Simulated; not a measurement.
An ordered 4-atom cell of Be₂TeO on the zincblende lattice (R3m), relaxed with r2SCAN. It is trigonal, R3m (No. 160); conventional cell a = 3.485 Å, c = 16.678 Å, 14.62 Å³ an atom. O has 4 Be at 1.58–2.05 Å; Te has 4 Be at 2.32–2.41 Å; Be has 3 O at 2.05 Å and 1 Te at 2.41 Å; Be has 1 O at 1.58 Å and 3 Te at 2.32 Å.

```xyz
4
Lattice="1.7423 1.0059 5.5594 -1.7423 1.0059 5.5594 0.0000 -2.0118 5.5594" Properties=species:S:1:pos:R:3 pbc="T T T"
O     0.0000    0.0000    0.0693
Te    0.0000    0.0000    8.3609
Be    0.0000    0.0000   10.7707
Be    0.0000    0.0000    1.6469
```

The questions ask for values computed with a PAW code on this geometry. Simulation only: non-magnetic, and no claim that this is the phase found in nature.

Question: Is there a gap with PBE, and of what kind?

Answer: PBE gives no gap: the lowest nominally empty band dips 0.56 eV below the top of the last filled one (its bottom at L–Γ (0.70 of the way from L), the top at Γ), so the cell is a metal or semimetal at this level.

Question: How does the gap change from PBE to PBE+SOC (8×8×8)?

Answer: PBE+SOC gives no gap: the lowest nominally empty band dips 0.66 eV below the top of the last filled one (its bottom at L–Γ (0.70 of the way from L), the top at Γ–T (0.75 of the way from Γ)), so the cell is a metal or semimetal at this level.

Question: Estimate the gap with r2SCAN on 8×8×8.

Answer: r2SCAN gives no gap: the lowest nominally empty band dips 0.46 eV below the top of the last filled one (its bottom at L–Γ (0.75 of the way from L), the top at Γ), so the cell is a metal or semimetal at this level.

Question: What do these levels agree on?

Answer: No level opens a gap, but no hybrid is among them, and semilocal functionals can close a real gap.

Only the levels marked +SOC include spin-orbit coupling.

Run times: 5 timed runs behind this (inputs of 4 atoms) took 1.6 to 12 s of wall time each (median 7 s), on 2 threads of AMD EPYC 9R45 (Zen 5). Of these: PBE band structure, 1.6 s; r2SCAN single point, 3.6 s; PBE relaxation, 10 s; r2SCAN relaxation, 12 s. Launch command: `dft run input.yaml --threads 2 --pin off --max-ram 2211MiB --backend cpu --events-out ev --progress --plain --runs-dir out`. The times give a sense of scale, and aren't a controlled comparison. The hosts were shared with other jobs. The program was a development build.
